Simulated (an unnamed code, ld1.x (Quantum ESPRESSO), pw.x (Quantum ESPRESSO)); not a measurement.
# Equation-of-state test of one PAW potential (hafnium)

ld1.x (Quantum ESPRESSO) 7.5 input, shortened:

```
&input
   title='Hf', zed=72., rel=1, dft='PBESOL', iswitch=3,
   config='[Xe] 4f14 5d2 6s2 6p0'
 /
 &inputp
   pseudotype=3, lpaw=.true., tm=.true., lloc=-2, rcloc=1.25,
   nlcc=.true., rcore=1.10,
   which_augfun='PSQ', rmatch_augfun_nc=.true.
 /
6
5S  1  0   2.00   0.00  1.45  1.55  0.0
6S  2  0   2.00   0.00  1.45  1.55  0.0
5P  2  1   6.00   0.00  2.35  2.80  0.0
6P  3  1   0.00   0.00  2.35  2.80  0.0
5D  3  2   2.00   0.00  1.65  1.95  0.0
5D  3  2   0.00   0.95  1.65  1.95  0.0
 &test
   configts(1)='5s2 5p6 5d2 6s2 6p0'
 /
```

Crystal test: diamond Hf in pw.x 7.5, no spin, 8³ k-points, Fermi–Dirac smearing 0.01 Ry, cutoffs 45/360 Ry. The reference is all-electron LAPW (unnamed code) with the same functional, mesh and smearing; V0 and B0 come from Birch–Murnaghan fits to the pressures at five volumes. Errors are pseudo minus all-electron; Δ is the rms difference of the E(V) curves that follow from these fits, minima aligned, over ±6 % about the mean V0. Mesh and smearing are coarse, so the numbers serve the comparison and aren't converged zero-temperature values; the lattice is a test structure that the element need not adopt.

| V (Å³/atom) | P all-electron (GPa) | P pseudo (GPa) |
| --- | --- | --- |
| 30.927 | 1.57 | 0.53 |
| 31.741 | 0.75 | -0.18 |
| 32.555 | -0.01 | -0.86 |
| 33.369 | -0.72 | -1.48 |
| 34.183 | -1.39 | -2.10 |

All-electron: a0 = 6.385 Å (V0 = 32.54 Å³/atom), B0 = 29.5 GPa.

Pseudopotential: mean pressure error (GPa): -0.86; a0 (Å): 6.318; a0 error (%): -1.04; B0 error (%): -7.7; Δ (meV/atom): 6.3. The largest radius (2.80 bohr) exceeds half the bond length (2.61 bohr), so the spheres overlap, which is one possible source of error among others. This is a poor potential for the solid.

**Question.** At the middle volume, how do free energy and pressure move when the wave cutoff is lowered (ecutrho held at 360 Ry)?

**Answer.**

```json
{"cutoff (Ry)": "20", "shift of F (meV/atom)": "+257.9", "shift of P (GPa)": "-6.24"}
{"cutoff (Ry)": "27", "shift of F (meV/atom)": "+19.1", "shift of P (GPa)": "-0.31"}
{"cutoff (Ry)": "36", "shift of F (meV/atom)": "+8.2", "shift of P (GPa)": "-0.01"}
```

The run at the middle volume (29 k-points, 8 iterations) took about 20 s on one core of a shared host (Intel(R) Xeon(R) 6975P-C, 192 threads, 378 GiB, load 68).
